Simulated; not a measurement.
Cu Kα1 powder pattern (kinematic, no thermal factors).
| 2θ (°) | relative intensity |
| --- | --- |
| 14.00 | 100 |
| 28.21 | 7 |
| 28.84 | 27 |
| 29.23 | 2 |
| 30.38 | 2 |
| 32.20 | 62 |
| 34.60 | 1 |
| 37.49 | 2 |
| 40.79 | 45 |
| 42.89 | 2 |
| 51.11 | 16 |
| 52.51 | 22 |
| 53.27 | 19 |
| 58.35 | 2 |
| 59.40 | 6 |
| 59.75 | 4 |
| 61.70 | 10 |
| 66.38 | 8 |
| 67.36 | 10 |
| 68.87 | 3 |
| 75.08 | 2 |
| 76.33 | 7 |
| 81.23 | 5 |
| 82.34 | 3 |
| 82.44 | 3 |
| 84.15 | 8 |
| 88.37 | 4 |
| 89.27 | 10 |

The pattern is computed from a structure relaxed with DFT PBE, scalar-relativistic, plane waves, PAW. No spin polarisation. Its elements are Pd, Pt, S.

Give the structure.

PdPt₂S₆.
Space group P-3m1 (No. 164). a = 3.571 Å, b = 3.571 Å, c = 18.962 Å, α = 90.00°, β = 90.00°, γ = 120.00°
```json
{"atom": "Pd", "site": "1a", "symmetry": "-3m.", "x": "0.0000", "y": "0.0000", "z": "0.0000"}
{"atom": "Pt", "site": "2c", "symmetry": "3m.", "x": "0.0000", "y": "0.0000", "z": "0.3323"}
{"atom": "S", "site": "2d", "symmetry": "3m.", "x": "0.3333", "y": "0.6667", "z": "0.0649"}
{"atom": "S", "site": "2d", "symmetry": "3m.", "x": "0.3333", "y": "0.6667", "z": "0.3972"}
{"atom": "S", "site": "2d", "symmetry": "3m.", "x": "0.3333", "y": "0.6667", "z": "0.7326"}
```

A pattern alone doesn't exclude other cells with like lines; this is the one computed.

The cell was found from a structure generator's guess, not taken from experiment. No dispersion correction is applied, so the spacing between layers, chains or molecules is poorly fixed.

Wall time of the runs with 9 atoms in the input, where recorded: PBE cell relaxation, 61 s; PBE single point, 4 min. They ran on one thread of Intel Xeon Platinum 8259CL (Skylake/Cascade Lake). Launch command: `dft run input.yaml --threads 1 --pin off --max-ram 2560MiB --backend cpu --events-out ev --progress --plain --runs-dir out`. This isn't a like-for-like benchmark. The hosts were shared with other jobs. The program was a development build.
